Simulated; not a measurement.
CsH (zincblende) at its r2SCAN geometry, run at 3 levels of theory. All values are calculated for a non-magnetic cell, which may be hypothetical.

The HSE06+SOC input:
```yaml
crystal:
  lattice:
    - [0.0, 3.4951746045, 3.4951746045]
    - [3.4951746045, 0.0, 3.4951746045]
    - [3.4951746045, 3.4951746045, 0.0]
  atoms:
    - { symbol: Cs, position: [0.0, 0.0, 0.0] }
    - { symbol: H, position: [0.25, 0.25, 0.25] }
kpoints:
  mp_grid: { grid: [4, 4, 4] }
  band_path:
    path:
      - [0.0, 0.0, 0.0]
      - [-0.5, -0.5, 0.0]
      - [-0.375, -0.375, 0.25]
      - [-0.375, 0.0, 0.375]
      - [0.0, 0.0, 0.5]
      - [-0.5, -0.25, 0.25]
      - [0.25, -0.5, -0.25]
      - [0.0, 0.5, 0.5]
    npoints: 1
hamiltonian:
  xc: hse06
scf:
  occupations: { method: fixed }
  n_extra_bands: 8
magnetization:
  noncollinear: true
  spin_orbit: true
output:
  eigenvalues: true
```

Main results, then, where recorded, the levels near the gap in eV from the Fermi energy (columns number the bands from 0), one row a point of the path (Γ, X, U, K, L, W, W, X):
```
Crystal: 2 atoms, lattice volume = 85.396 Å³
Symmetry: 24 space group operations + 24 with time reversal
Magnetic group: BNS 216.75 (UNI 1577)
```
```
Basis set: ecut = 420 eV, 1687 PW (Γ)
Bands: 18, of which v1, the nominal top of the filled ones, is band 10 counted from 1 (9 counted from 0)
k-points: 8 of 64 (time reversal used)
Exchange kernel: α = 0.2500, screened, ω = 0.2079 Å⁻¹, Wigner–Seitz truncation, v(0) = 1043.6716 eV·Å³, q-mesh 4×4×4
hybrid outer 1: dexx = +1.349e-3 eV, tail = 3.92e-6 eV
hybrid outer 2: dexx = +8.016e-8 eV, tail = 5.27e-8 eV, Δε = 1.76e-3 eV
Free energy (F): -5690.138354 eV
Fermi energy:    0.814116 eV
```
```tsv
band_0	band_1	band_2	band_3	band_4	band_5	band_6	band_7	band_8	band_9	band_10	band_11	band_12	band_13	band_14	band_15
-22.570	-22.570	-9.465	-9.465	-7.744	-7.744	-7.744	-7.744	-1.134	-1.134	5.033	5.033	6.081	6.081	6.081	6.081
-22.532	-22.532	-9.650	-9.650	-8.102	-8.102	-7.892	-7.892	-0.087	-0.087	3.725	3.725	5.231	5.231	8.405	8.405
-22.533	-22.532	-9.661	-9.626	-8.116	-8.038	-7.928	-7.909	-0.132	-0.038	4.222	4.230	5.052	5.170	7.220	7.228
-22.533	-22.532	-9.661	-9.626	-8.116	-8.038	-7.928	-7.909	-0.132	-0.038	4.222	4.230	5.052	5.170	7.220	7.228
-22.541	-22.541	-9.615	-9.615	-8.067	-8.067	-7.799	-7.799	-0.344	-0.344	4.470	4.470	6.002	6.002	6.043	6.043
-22.532	-22.532	-9.666	-9.625	-8.110	-8.012	-7.965	-7.935	-0.111	0.000	4.398	4.402	5.123	5.231	6.111	6.112
-22.532	-22.532	-9.666	-9.625	-8.110	-8.012	-7.965	-7.935	-0.111	0.000	4.398	4.402	5.123	5.231	6.111	6.112
-22.532	-22.532	-9.650	-9.650	-8.102	-8.102	-7.892	-7.892	-0.087	-0.087	3.725	3.725	5.231	5.231	8.405	8.405
```

With HSE06+SOC the valence top lies at W and the conduction bottom at X, 3.73 eV higher; the smallest vertical gap, at X, is 3.81 eV.

**Question.** In the first input these blocks are replaced (the band path and keys that only write files left aside):
```yaml
hamiltonian:
  xc: pbe0
scf:
  occupations: { method: fixed }
  n_extra_bands: 4
output:
  forces: true
  stress: true
  eigenvalues: true
```
(magnetization left out)
What comes out?

**Answer.**
```
Basis set: ecut = 420 eV, 1687 PW (Γ)
Bands: 9, of which v1, the nominal top of the filled ones, is band 5 counted from 1 (4 counted from 0)
k-points: 8 of 64 (time reversal used)
hybrid outer 1: dexx = +2.572e-3 eV, tail = 7.19e-6 eV
hybrid outer 2: dexx = +1.041e-7 eV, tail = 6.40e-9 eV, Δε = 2.33e-3 eV
Free energy (F): -5690.862716 eV
Fermi energy:    0.369529 eV
--- Stress (GPa, compression-positive) ---
       -0.003572       0.000000       0.000000
        0.000000      -0.003572       0.000000
        0.000000       0.000000      -0.003572
  P = ⅓ Tr σ = -0.0036 GPa (-0.036 kbar)
```
```tsv
band_0	band_1	band_2	band_3	band_4	band_5	band_6	band_7
-22.562	-8.230	-8.230	-8.230	-1.104	5.844	6.909	6.909
-22.524	-8.658	-8.364	-8.364	-0.031	4.520	6.042	9.322
-22.524	-8.589	-8.456	-8.337	-0.030	5.026	5.921	8.049
-22.524	-8.589	-8.456	-8.337	-0.030	5.026	5.921	8.049
-22.533	-8.662	-8.280	-8.280	-0.293	5.269	6.838	6.838
-22.523	-8.557	-8.473	-8.369	0.000	5.203	5.985	6.920
-22.523	-8.557	-8.473	-8.369	0.000	5.203	5.985	6.920
-22.524	-8.658	-8.364	-8.364	-0.031	4.520	6.042	9.322
```
The PBE0 gap is indirect, 4.52 eV (W to X), below the direct gap of 4.55 eV at X. The mean stress, 0.0 GPa, is small, and the program warns that its thresholds are loose for a hybrid's stress.

**Question.** Another run on the same cell gave
```
Basis set: ecut = 420 eV, 1687 PW (Γ)
Bands: 9, of which v1, the nominal top of the filled ones, is band 5 counted from 1 (4 counted from 0)
k-points: 8 of 64 (time reversal used)
hybrid outer 1: dexx = +1.157e-1 eV, tail = 6.96e-4 eV
hybrid outer 2: dexx = +5.555e-5 eV, tail = 4.35e-6 eV, Δε = 8.23e-3 eV
hybrid outer 3: dexx = +3.830e-7 eV, tail = 4.28e-8 eV, Δε = 9.42e-4 eV, ΔF = 2.31e-18 eV/Å
Free energy (F): -5621.668683 eV
Fermi energy:    -2.015093 eV
--- Stress (GPa, compression-positive) ---
        1.187594       0.000000       0.000000
        0.000000       1.187594       0.000000
        0.000000       0.000000       1.187594
  P = ⅓ Tr σ = 1.1876 GPa (11.876 kbar)
```
```tsv
band_0	band_1	band_2	band_3	band_4	band_5	band_6	band_7
-26.331	-9.052	-9.052	-9.052	-1.198	10.695	12.587	12.587
-26.277	-9.624	-9.207	-9.207	-0.023	9.501	11.067	14.770
-26.278	-9.539	-9.318	-9.175	-0.030	10.036	10.954	13.658
-26.278	-9.539	-9.318	-9.175	-0.030	10.036	10.954	13.658
-26.290	-9.608	-9.110	-9.110	-0.307	10.166	12.408	12.408
-26.277	-9.506	-9.337	-9.211	0.000	10.198	11.045	12.357
-26.277	-9.506	-9.337	-9.211	0.000	10.198	11.045	12.357
-26.277	-9.624	-9.207	-9.207	-0.023	9.501	11.067	14.770
```
Which level of theory gave it?

**Answer.** It is Hartree-Fock, judged by the exchange loop and the size of the gap (a near hybrid could fit too), on 4×4×4; the blocks that differ from the first input, but for the band path:
```yaml
hamiltonian:
  xc: hf
scf:
  occupations: { method: fixed }
  n_extra_bands: 4
output:
  forces: true
  stress: true
  eigenvalues: true
```
(magnetization left out)
With Hartree-Fock the valence top lies at W and the conduction bottom at X, 9.50 eV higher; the smallest vertical gap, at X, is 9.52 eV. At this geometry Hartree-Fock finds +1.2 GPa, compression counted positive: its own equilibrium volume is larger. The stress of a hybrid is loosely converged here.

Totals of different functionals, or with and without spin-orbit coupling, can't be compared.

Only the levels marked +SOC include spin-orbit coupling.

The meshes of the hybrids are coarse, so their gaps aren't converged to the digits shown.

Run times: 6 timed runs behind this (inputs of 2 atoms) needed 2.6 s to 2.6 min of wall time each (median 20 s), on 2 threads of Arm Neoverse V1. Of these: PBE band structure, 2.6 s; r2SCAN relaxation, 4.8 s; PBE relaxation, 5.4 s; PBE0 single point, 34 s. Launch command: `dft run input.yaml --threads 2 --pin off --max-ram 2211MiB --backend cpu --events-out ev --progress --plain --runs-dir out`. Each time covers all that its run computed. The hosts were shared, and the program was a development build.
